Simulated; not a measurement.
Level of theory: DFT PBE, scalar-relativistic, plane waves, PAW. All cells share a 420 eV cutoff and Γ-centred k meshes spaced at most about 0.3 Å⁻¹ (about 0.25 or finer for metals, 2π included). Spin is collinear.

Each guess is relaxed in cell and atoms at zero pressure, on a coarse mesh first where it starts far from rest and then on a converged one. The steps can't lower the symmetry of the start, but it can rise. Energies are static (0 K, no zero-point motion).

Two unrelaxed guesses for Mg2TiO3:

A. (collinear spin from parallel moments)

```yaml
crystal:
  lattice:
    - [3.16351, 0.00000, 0.00000]
    - [0.00000, 3.16351, 0.00000]
    - [0.00000, 0.00000, 6.87369]
  atoms:
    - { symbol: Mg, position: [0.50000, 0.00000, 0.26261] }
    - { symbol: Mg, position: [0.00000, 0.50000, 0.73739] }
    - { symbol: Ti, position: [0.00000, 0.00000, 0.00000] }
    - { symbol: O, position: [0.50000, 0.00000, 0.62505] }
    - { symbol: O, position: [0.00000, 0.50000, 0.37495] }
    - { symbol: O, position: [0.50000, 0.50000, 0.00000] }
```

B. (collinear spin from parallel moments)

```yaml
crystal:
  lattice:
    - [5.33187, 0.00000, 0.00000]
    - [-2.66593, 4.61753, 0.00000]
    - [0.00000, 0.00000, 2.88837]
  atoms:
    - { symbol: Mg, position: [0.66667, 0.33333, 0.00000] }
    - { symbol: Mg, position: [0.33333, 0.66667, 0.00000] }
    - { symbol: Ti, position: [0.00000, 0.00000, 0.00000] }
    - { symbol: O, position: [0.50000, 0.00000, 0.50000] }
    - { symbol: O, position: [0.00000, 0.50000, 0.50000] }
    - { symbol: O, position: [0.50000, 0.50000, 0.50000] }
```

Task: Where do they end, and which end is lower?

Result: A ends lower, by 0.78 eV/atom. A: P-4m2 at 11.5 Å³/atom → P-4m2 at 12.9 Å³/atom; B: P6/mmm at 11.9 Å³/atom → P6/mmm at 11.3 Å³/atom. Counting O atoms around Mg and Ti (those within 1.25 times the shortest such distance or 1.15 times the sum of covalent radii; the shortest distance is added where it is long for a bond), the end of A has Mg 5, Ti 4 and the end of B has Mg 6, Ti 12 from 3.0 Å. End of A. Conventional cell: a = 2.888 Å, c = 9.256 Å. Mg has 4 O at 2.04 Å and 1 O at 2.20 Å; Ti is surrounded by 4 O at 2.04 Å and 4 Ti at 2.89 Å; O on a site of symmetry 2mm is surrounded by 4 Mg at 2.04 Å and 1 Mg at 2.20 Å; 1 more site not described. End of B. Conventional cell: a = 5.381 Å, c = 2.700 Å. Around Mg lie 6 O at 2.06 Å, 2 Mg at 2.70 Å, 3 Mg at 3.11 Å and 3 Ti at 3.11 Å; around Ti lie 2 Ti at 2.70 Å, 12 O at 3.01 Å and 6 Mg at 3.11 Å; O is surrounded by 4 Mg at 2.06 Å, 6 O at 2.69–2.70 Å and 4 Ti at 3.01 Å.

Ends held by symmetry can be saddle points. In such compounds of Ti a zero gap at this level may well be an artefact, since no Hubbard U is applied. The magnetic state reached may not be the lowest. Some types were kept out of the candidates beforehand, so the set may lack a known form.
